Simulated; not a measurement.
Relaxing vanadium (diamond)

All numbers below come from an electronic-structure code, DFT, revPBE, plane waves (420 eV) with PAW, scalar-relativistic. (PAW data from PBE, frozen cores regenerated.)

k-point mesh 10×10×10, Fermi-Dirac smearing 0.1 eV, no spin polarisation. Cell and atoms relax.

Starting structure:

```
V
1.0
     0.00000    2.65267    2.65267
     2.65267    0.00000    2.65267
     2.65267    2.65267    0.00000
V
2
Direct
  0.12500 0.12500 0.12500
  0.87500 0.87500 0.87500
```

Question: What cell does the relaxation end in?

Answer: Fd-3m with a = 5.369 Å; 19.35 Å³ per atom against 18.67 at the start (3.6 %).

Question: How much energy does the relaxation gain?

Answer: 4.5 meV per atom.

Cost: the revPBE relaxation behind this (2 atoms in its input) took 4.6 s of wall time on 2 threads (processor not recorded). The program was a development build.
